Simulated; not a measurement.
**A defect in a wire: W wire along [100], 2 atoms a period, Mn in place of one W**

What does the defect do to the conductance?

Main program and level: unnamed code; DFT PBE, plane waves, PAW; relaxation of a wire's period, in the first sound run; inputs show where later runs differ.

## Step 1: The starting structure

The cell holds 2 atoms: 2 W. Its edges and angles: a = 8.385 Å, b = 8.385 Å, c = 3.170 Å, α = 90.0°, β = 90.0°, γ = 90.0°. Vacuum lies along a and b. The structure's axis is c.

## Step 2: Relaxation of atoms and period

Band widths follow the bond lengths, so the wire is relaxed first. The atoms and the third cell vector are free; the box across stays fixed as vacuum. A Fermi-Dirac smearing is set since the result may be a metal. The pressure printed is a third of the stress's trace over the whole box, vacuum included; only the stress along the axis is relaxed.

File input.yaml:

```yaml
crystal:
  lattice:
    - [8.385, 0.0, 0.0]
    - [0.0, 8.385, 0.0]
    - [0.0, 0.0, 3.17]
  atoms:
    - { symbol: W, position: [0.405485987, 0.405485987, 0.0] }
    - { symbol: W, position: [0.594514013, 0.594514013, 0.5] }
kpoints:
  mp_grid: { grid: [1, 1, 26] }
scf:
  occupations: { method: fermi_dirac, width: 0.05 }
hamiltonian:
  xc: pbe
relax:
  cell: { fix: [a, b, alpha, beta, gamma] }
  max_steps: 60
```

Command:

```console
$ dft run input.yaml --threads 4 --pin off --max-ram 16384MiB --backend cpu --events-out ev --progress --plain --runs-dir out
```

Numbers of over 12 decimals in the logs are rounded to 6 here.

The program printed:

```text
Engine: dft, aarch64-unknown-linux-gnu
Pseudopotentials: kind: paw
Pseudopotential: W, paw, valence charge 14, recommended cutoff 420 eV (normal), W.paw
Functional definition: PBE
  parameter kappa = 0.804
  parameter beta = 0.066725
  exchange = pbe_x(kappa = kappa, mu = beta*pi^2/3)
  correlation = pbe_c(beta = beta)
Crystal: 2 atoms, lattice volume = 222.877 Å³
Basis set: ecut = 420 eV, 4335 PW (Γ), exchange–correlation on 120×120×48 points (8 copies of the dense FFT grid, shifted against one another)
Bands: 18, of which v1, the nominal top of the filled ones, is band 14 counted from 1 (13 counted from 0)
Symmetry: 8 space group operations
Space group: Cmcm (ITA 63), of the structure as read, at distance tolerance 6.1e-5 Å
k-points: 14 of 26
Non-local potential: W, projectors of the file, l = 0: 3, l = 1: 2, l = 2: 2, l = 3: 1
PAW form: soft (Blöchl's): semilocal exchange-correlation on the pseudo side does not see the compensation charge
PAW one-centre angular grid: W, 590 points (default); XC on 64 Gauss nodes
Initial density: superposition of atomic densities (neutral atoms: chi_scale 0, normalization atom), corrected by the library's trained network
Initial wavefunctions: pseudopotential atomic-orbital guess
Functional: x = pbe(κ = 0.804, μ = 0.219515), c = pbe(β = 0.066725)
SCF iter   1: F=—  HF=-20759.334925 eV  |F-HF|=—  |Δ(HF+E_count)|=         —  Δρ=1.03e-2  dr2=1.88e-1  ethr=1.77e-3  ⟨swp⟩=5.3  Hψ=1164  notcnv=0
preconditioner: auto → LDOS  [metal: Δε(μ)=0.019 eV  Ē_g=2.187 eV  σ=0.050 eV  W_gap=0.09  n_scr=20 (ndim 8)  ℏωp=8.6 eV  f_vac=0.577  D(μ)=6.39/eV (n_scr^D=46)  β→1.0]
SCF iter   2: F=—  HF=-20759.326936 eV  |F-HF|=—  |Δ(HF+E_count)|=   7.99e-3  Δρ=7.46e-3  dr2=1.07e-1  ethr=6.71e-4  ⟨swp⟩=2.2  Hψ=516  notcnv=0
SCF iter   3: F=—  HF=-20759.312976 eV  |F-HF|=—  |Δ(HF+E_count)|=   1.40e-2  Δρ=1.68e-3  dr2=6.47e-3  ethr=3.81e-4  ⟨swp⟩=2.9  Hψ=373  notcnv=0
SCF iter   4: F=—  HF=-20759.313713 eV  |F-HF|=—  |Δ(HF+E_count)|=   7.36e-4  Δρ=5.14e-4  dr2=5.16e-4  ethr=2.31e-5  ⟨swp⟩=1.0  Hψ=252  notcnv=0
SCF iter   5: F=—  HF=-20759.314273 eV  |F-HF|=—  |Δ(HF+E_count)|=   5.60e-4  Δρ=2.50e-4  dr2=1.35e-4  ethr=1.84e-6  ⟨swp⟩=2.1  Hψ=366  notcnv=0
SCF iter   6: F=—  HF=-20759.314336 eV  |F-HF|=—  |Δ(HF+E_count)|=   6.32e-5  Δρ=6.15e-5  dr2=3.37e-6  ethr=4.83e-7  ⟨swp⟩=2.1  Hψ=361  notcnv=0
SCF iter   7: F=—  HF=-20759.314333 eV  |F-HF|=—  |Δ(HF+E_count)|=   3.21e-6  Δρ=1.97e-5  dr2=9.01e-7  ethr=1.20e-8  ⟨swp⟩=2.4  Hψ=424  notcnv=0
SCF iter   8: F=-20759.314333 eV  HF=-20759.314333 eV  |F-HF|=8.19e-8  |Δ(HF+E_count)|=   5.38e-7  Δρ=5.67e-6  dr2=5.47e-8  ethr=3.57e-10  ⟨swp⟩=3.6  Hψ=1039  notcnv=0
SCF 1 converged in 8 iterations: F = -20759.314333 eV  dr2 = 5.47e-8
  greatest PAW one-centre occupation: 1.000 electrons in one spin orbital (limit 2), on the W atom at site 1 (counted from 0), in its partial waves of l = 0
relax step   1: F+E_penalty+E_count = -20759.31433326 eV  Δ(F+E_penalty+E_count) = +0.000e0 eV  max|allowed force component| = 4.657e0 eV/Å  Δτ_max = 0.0000 Å  P = -6.584 GPa  Ω = 222.877 Å³  fix = [a, b, alpha, beta, gamma]  reactions: a -5.422, b -5.422 GPa; gamma +5.337 GPa/rad  (8 SCF iters, dr2 threshold 1.00e-7 eV, accepted)
Crystal: 2 atoms, lattice volume = 220.427 Å³
Basis set: ecut = 420 eV, 4295 PW (Γ), exchange–correlation on 120×120×48 points (8 copies of the dense FFT grid, shifted against one another)
Initial density: handed on by an earlier stage of this run
Initial wavefunctions: those handed on with the density
SCF iter   1: F=—  HF=-20761.865315 eV  |F-HF|=—  |Δ(HF+E_count)|=         —  Δρ=1.42e-2  dr2=9.29e-1  ethr=3.10e-3  ⟨swp⟩=8.1  Hψ=1334  notcnv=0
preconditioner: auto → LDOS  [metal: Δε(μ)=0.089 eV  Ē_g=3.258 eV  σ=0.050 eV  W_gap=0.42  n_scr=20 (ndim 8)  ℏωp=8.7 eV  f_vac=0.601  D(μ)=2.87/eV (n_scr^D=12)  β→1.0]
SCF iter   2: F=—  HF=-20761.775001 eV  |F-HF|=—  |Δ(HF+E_count)|=   9.03e-2  Δρ=9.60e-3  dr2=5.68e-1  ethr=3.10e-3  ⟨swp⟩=3.1  Hψ=555  notcnv=0
SCF iter   3: F=—  HF=-20761.676703 eV  |F-HF|=—  |Δ(HF+E_count)|=   9.83e-2  Δρ=1.99e-3  dr2=2.29e-2  ethr=2.03e-3  ⟨swp⟩=2.4  Hψ=433  notcnv=0
SCF iter   4: F=—  HF=-20761.674988 eV  |F-HF|=—  |Δ(HF+E_count)|=   1.72e-3  Δρ=5.37e-4  dr2=1.17e-3  ethr=8.16e-5  ⟨swp⟩=2.4  Hψ=479  notcnv=0
SCF iter   5: F=—  HF=-20761.675660 eV  |F-HF|=—  |Δ(HF+E_count)|=   6.72e-4  Δρ=1.53e-4  dr2=4.22e-5  ethr=4.17e-6  ⟨swp⟩=2.0  Hψ=346  notcnv=0
SCF iter   6: F=—  HF=-20761.675686 eV  |F-HF|=—  |Δ(HF+E_count)|=   2.65e-5  Δρ=3.82e-5  dr2=3.36e-6  ethr=1.51e-7  ⟨swp⟩=2.9  Hψ=487  notcnv=0
SCF iter   7: F=-20761.675688 eV  HF=-20761.675688 eV  |F-HF|=1.88e-7  |Δ(HF+E_count)|=   1.35e-6  Δρ=8.14e-6  dr2=1.23e-7  ethr=7.14e-10  ⟨swp⟩=4.0  Hψ=1101  notcnv=0
SCF 2 converged in 7 iterations: F = -20761.675688 eV  dr2 = 1.23e-7
relax step   2: F+E_penalty+E_count = -20761.67568775 eV  Δ(F+E_penalty+E_count) = -2.361e0 eV  max|allowed force component| = 2.533e0 eV/Å  Δτ_max = 0.1950 Å  P = -3.467 GPa  Ω = 220.427 Å³  energy of the carried Pulay correction = +1.034e-4 eV  fix = [a, b, alpha, beta, gamma]  reactions: a -2.509, b -2.509 GPa; gamma +2.448 GPa/rad  (7 SCF iters, dr2 threshold 2.00e-7 eV, accepted)
Crystal: 2 atoms, lattice volume = 215.198 Å³
Basis set: ecut = 420 eV, 4175 PW (Γ), exchange–correlation on 120×120×48 points (8 copies of the dense FFT grid, shifted against one another)
SCF iter   1: F=—  HF=-20761.218715 eV  |F-HF|=—  |Δ(HF+E_count)|=         —  Δρ=2.04e-2  dr2=1.74e0  ethr=3.10e-3  ⟨swp⟩=7.9  Hψ=1463  notcnv=0
preconditioner: auto → Resta (q_TF=auto, 1.942 Å⁻¹)  ε∞=4.9  [insulator: Δε(μ)=0.728 eV  Ē_g=4.457 eV  σ=0.050 eV  W_gap=1.00  n_scr=20 (ndim 8)  ℏωp=8.8 eV  f_vac=0.634  D(μ)=0.01/eV (n_scr^D=0)  ε∞_Penn≈4.9  vacuum switching on, ρ_ref=1.4e-3 e/Å³]
SCF iter   2: F=—  HF=-20760.767217 eV  |F-HF|=—  |Δ(HF+E_count)|=   4.51e-1  Δρ=7.02e-3  dr2=1.66e-1  ethr=3.10e-3  ⟨swp⟩=2.8  Hψ=517  notcnv=0
SCF iter   3: F=—  HF=-20760.732095 eV  |F-HF|=—  |Δ(HF+E_count)|=   3.51e-2  Δρ=2.14e-3  dr2=1.45e-2  ethr=5.91e-4  ⟨swp⟩=2.0  Hψ=373  notcnv=0
SCF iter   4: F=—  HF=-20760.733761 eV  |F-HF|=—  |Δ(HF+E_count)|=   1.67e-3  Δρ=4.51e-4  dr2=1.97e-3  ethr=5.17e-5  ⟨swp⟩=2.1  Hψ=378  notcnv=0
SCF iter   5: F=—  HF=-20760.733872 eV  |F-HF|=—  |Δ(HF+E_count)|=   1.11e-4  Δρ=2.43e-4  dr2=2.64e-4  ethr=7.05e-6  ⟨swp⟩=2.0  Hψ=357  notcnv=0
SCF iter   6: F=—  HF=-20760.733847 eV  |F-HF|=—  |Δ(HF+E_count)|=   2.46e-5  Δρ=5.44e-5  dr2=1.14e-5  ethr=9.43e-7  ⟨swp⟩=2.2  Hψ=353  notcnv=0
SCF iter   7: F=—  HF=-20760.733831 eV  |F-HF|=—  |Δ(HF+E_count)|=   1.57e-5  Δρ=1.45e-5  dr2=7.03e-7  ethr=4.06e-8  ⟨swp⟩=2.4  Hψ=414  notcnv=0
SCF iter   8: F=-20760.733831 eV  HF=-20760.733831 eV  |F-HF|=1.06e-8  |Δ(HF+E_count)|=   7.50e-8  Δρ=2.80e-6  dr2=1.85e-8  ethr=7.14e-10  ⟨swp⟩=5.0  Hψ=933  notcnv=0
SCF 3 converged in 8 iterations: F = -20760.733831 eV  dr2 = 1.85e-8
  greatest PAW one-centre occupation: 0.999 electrons in one spin orbital (limit 2), on the W atom at site 1 (counted from 0), in its partial waves of l = 0
relax step   3: F+E_penalty+E_count = -20760.73383133 eV  Δ(F+E_penalty+E_count) = +9.419e-1 eV  max|allowed force component| = 7.693e0 eV/Å  Δτ_max = 0.1977 Å  P = +6.710 GPa  Ω = 215.198 Å³  energy of the carried Pulay correction = +3.307e-4 eV  fix = [a, b, alpha, beta, gamma]  (8 SCF iters, dr2 threshold 2.00e-7 eV, rejected (line search))
[...]
relax step   4: F+E_penalty+E_count = -20761.99965491 eV  Δ(F+E_penalty+E_count) = -3.240e-1 eV  max|allowed force component| = 1.040e0 eV/Å  Δτ_max = 0.0359 Å  P = -1.606 GPa  Ω = 215.061 Å³  energy of the carried Pulay correction = +3.368e-4 eV  fix = [a, b, alpha, beta, gamma]  reactions: a -1.061, b -1.061 GPa; gamma +1.013 GPa/rad  (11 SCF iters, accepted)
[...]
relax step   5: F+E_penalty+E_count = -20762.06651587 eV  Δ(F+E_penalty+E_count) = -6.686e-2 eV  max|allowed force component| = 2.802e-1 eV/Å  Δτ_max = 0.0198 Å  P = +0.206 GPa  Ω = 209.598 Å³  energy of the carried Pulay correction = +5.845e-4 eV  fix = [a, b, alpha, beta, gamma]  reactions: a +0.191, b +0.191 GPa; gamma -0.223 GPa/rad  (6 SCF iters, dr2 threshold 2.00e-7 eV, accepted)
[...]
relax step   6: F+E_penalty+E_count = -20762.06853958 eV  Δ(F+E_penalty+E_count) = -2.024e-3 eV  max|allowed force component| = 8.426e-2 eV/Å  Δτ_max = 0.0099 Å  P = -0.072 GPa  Ω = 208.893 Å³  energy of the carried Pulay correction = +6.173e-4 eV  fix = [a, b, alpha, beta, gamma]  reactions: a -0.151, b -0.151 GPa; gamma +0.122 GPa/rad  (6 SCF iters, dr2 threshold 2.00e-7 eV, accepted)
[...]
relax step   7: F+E_penalty+E_count = -20762.06903476 eV  Δ(F+E_penalty+E_count) = -4.952e-4 eV  max|allowed force component| = 4.858e-4 eV/Å  Δτ_max = 0.0031 Å  P = -0.045 GPa  Ω = 209.401 Å³  energy of the carried Pulay correction = +5.937e-4 eV  fix = [a, b, alpha, beta, gamma]  reactions: a -0.072, b -0.072 GPa; gamma +0.041 GPa/rad  (5 SCF iters, dr2 threshold 2.00e-7 eV, accepted)
Basis set: ecut = 420 eV, 4045 PW (Γ), exchange–correlation on 120×120×40 points (8 copies of the dense FFT grid, shifted against one another)
Initial wavefunctions: pseudopotential atomic-orbital guess (no wavefunctions were taken with the density)
iter 1 solved again at ethr=2.14e-7 eV; its pass at ethr=3.10e-3 eV (dr2=5.98e-5 eV) is discarded
SCF iter   1: F=—  HF=-20762.068507 eV  |F-HF|=—  |Δ(HF+E_count)|=         —  Δρ=6.55e-5  dr2=1.20e-6  ethr=2.14e-7  ⟨swp⟩=4.0  Hψ=2034  notcnv=0
preconditioner: auto → LDOS  [metal: Δε(μ)=0.045 eV  Ē_g=3.543 eV  σ=0.050 eV  W_gap=0.21  n_scr=20 (ndim 8)  ℏωp=8.9 eV  f_vac=0.614  D(μ)=2.25/eV (n_scr^D=8)  β→1.0]
SCF iter   2: F=—  HF=-20762.068426 eV  |F-HF|=—  |Δ(HF+E_count)|=   8.16e-5  Δρ=6.86e-6  dr2=4.64e-8  ethr=4.28e-9  ⟨swp⟩=2.0  Hψ=449  notcnv=0
SCF iter   3: F=—  HF=-20762.068426 eV  |F-HF|=—  |Δ(HF+E_count)|=   1.52e-8  Δρ=2.15e-6  dr2=9.94e-9  ethr=1.66e-10  ⟨swp⟩=2.0  Hψ=450  notcnv=0
SCF iter   4: F=—  HF=-20762.068426 eV  |F-HF|=—  |Δ(HF+E_count)|=   3.33e-9  Δρ=3.82e-7  dr2=5.75e-10  ethr=3.55e-11  ⟨swp⟩=2.6  Hψ=442  notcnv=0
SCF iter   5: F=—  HF=-20762.068426 eV  |F-HF|=—  |Δ(HF+E_count)|=  5.82e-11  Δρ=2.27e-7  dr2=2.44e-10  ethr=2.05e-12  ⟨swp⟩=2.8  Hψ=498  notcnv=0
SCF iter   6: F=-20762.068426 eV  HF=-20762.068426 eV  |F-HF|=3.64e-12  |Δ(HF+E_count)|=  5.46e-11  Δρ=5.58e-8  dr2=9.86e-12  ethr=1.00e-12  ⟨swp⟩=5.3  Hψ=1312  notcnv=0
SCF 8 converged in 6 iterations: F = -20762.068426 eV  dr2 = 9.86e-12
relax step   8: F+E_penalty+E_count = -20762.06842579 eV  Δ(F+E_penalty+E_count) = +6.090e-4 eV  max|allowed force component| = 5.147e-4 eV/Å  Δτ_max = 0.0000 Å  P = -0.045 GPa  Ω = 209.401 Å³  fix = [a, b, alpha, beta, gamma]  reactions: a -0.071, b -0.071 GPa; gamma +0.040 GPa/rad  stress off target by 6.63e-3 GPa on what of the cell is left free  SCF on the basis re-selected at this cell (its energy is not comparable with the rows above)  (6 SCF iters)
basis re-selected at this cell: Δ(F+E_penalty+E_count) = +6.090e-4 eV, ΔP = +0.000 GPa vs the last step (what re-selecting the basis moved, of the pressure what is left beyond the Pulay correction that the steps carried, after the strain that the cell walked since its last selection, with what the two solves' SCF thresholds leave and, on support functions, any second-order correction that the steps lacked; it is no measure of the basis error at this ecutwfc). The dense FFT grid was sized anew with the basis: this SCF ran on 60×60×20 points, the steps before it on 60×60×24, so part of this shift can come from that change (see relax.cell in the input reference). [rest of the remark cut]
SCF converged after 6 iterations
Free energy (F): -20762.068426 eV
Harris-Foulkes:  -20762.068426 eV  (|F-HF|=3.64e-12)
Internal energy: -20762.050535 eV  (E = F + TS)
E sigma→0 (E₀):  -20762.059480 eV
Entropy (-TS):   -0.017891 eV (-8.946 meV/atom)
Fermi energy:    0.209717 eV
--- Per-component energies (eV) ---
  E_band       = -773.100058
  E_kinetic    = 892.716921
  E_local      = -6686.690221  (includes V_loc(G=0)·N_el)
  E_nonlocal   = 11.465682
  E_hartree    = 2863.901313
  E_xc         = -525.640144
  E_vxc        = -466.588675  (∫ρ·V_xc dr)
  E_paw        = -17127.062886  (= ΣΔE_a)
  E_vpaw       = -251.806042  (= ΣTr[D̂ρ^β])
  E_aug_tail   = -0.000121  (compensation charges beyond the density's cutoff)
  E_ewald      = -190.741078
  E_smearing   = -0.017891  (= −TS)
  E_closure    = 0.000000  (closes the sum)
  Σ components = -20762.068426   (vs F -20762.068426, Δ=0.00e0)
--- Forces (eV/Å), atoms counted from 1 ---
  atom   1  W     -0.00051472    -0.00051472     0.00000000
  atom   2  W      0.00051472     0.00051472     0.00000000
  max |Σ_I F_I| component: 1.08e-19 eV/Å
--- Stress (GPa, compression-positive) ---
       -0.070651      -0.040329       0.000000
       -0.040329      -0.070651       0.000000
        0.000000       0.000000       0.006631
  P = ⅓ Tr σ = -0.0449 GPa (-0.449 kbar)
--- Relaxed structure (7 steps of the walk, 6 accepted, 1 SCFs on fresh bases) ---
  F+E_penalty+E_count = -20762.06842579 eV   max|allowed force component| = 5.147e-4 eV/Å   (the final SCF, on the basis selected at the relaxed cell)
  cell:  # Å, volume = 209.4012 Å³
    - [8.385, 0, 0.0]
    - [0, 8.385, 0.0]
    - [0.0, 0.0, 2.978332]
  atoms:
    - { symbol: W, position: [0.426063, 0.426063, 0.0] }
    - { symbol: W, position: [0.573937, 0.573937, 0.500000] }
```

The job ended after 6.7 s (4 threads of Arm Neoverse V1, shared host; peak memory 0.48 GiB).

The steps of the relaxation:

```csv
step,energy less that of the first step (eV),largest force component (eV/Å),pressure (GPa),volume (Å³)
1,0.0000,4.6571,-6.58,222.88
2,-2.3614,2.5334,-3.47,220.43
3,-1.4195,7.6935,6.71,215.20
4,-2.6853,1.0396,-1.61,215.06
5,-2.7522,0.2802,0.21,209.60
6,-2.7542,0.0843,-0.07,208.89
7,-2.7547,0.0005,-0.05,209.40
8*,-2.7541,0.0005,-0.04,209.40
```

Relaxation steps marked * repeat the geometry before them on a plane-wave basis chosen anew for their cell, so energy and pressure can jump there. Relaxation step 3 was tried and not accepted.

Forces are held to the 8 operations that the run works with; a distortion that breaks them can't arise in this run.

```csv
cell as run,before,after,change
c (Å),3.170,2.978,-6.0 %
```

The atoms that moved most (Å, along periodic axes as changes of fractional coordinates times the final cell, across vacuum about the mean position):

```csv
atom,dx,dy,dz,length
W1,0.173,0.173,0.000,0.244
W2,-0.173,-0.173,0.000,0.244
```

The relaxed structure:

```cif
data_structure
_symmetry_space_group_name_H-M 'P 1'
_symmetry_Int_Tables_number 1
_cell_length_a 8.3850
_cell_length_b 8.3850
_cell_length_c 2.9783
_cell_angle_alpha 90.000
_cell_angle_beta 90.000
_cell_angle_gamma 90.000
_cell_volume 209.40
loop_
_atom_site_label
_atom_site_type_symbol
_atom_site_fract_x
_atom_site_fract_y
_atom_site_fract_z
_atom_site_occupancy
W1 W 0.42606 0.42606 0.00000 1
W2 W 0.57394 0.57394 0.50000 1
```

This step gave:

```yaml
energy_at_zero_smearing: -20762.0595 eV
cell_length_along_the_wire: 2.978 Å
```

The cell's length comes to 2.978 Å with spin left out.

(Continued in part 2 of 3.)

[Logs are printed without paths, hosts, clocks, repeated set-up lines and the standing remarks that a program may print on its own settings, such as how far it seeks lower states.]

[Hosts, paths, dates, database ids (printed as entryN), source tags and the programs' standing remarks are cut or masked in the printed files.]
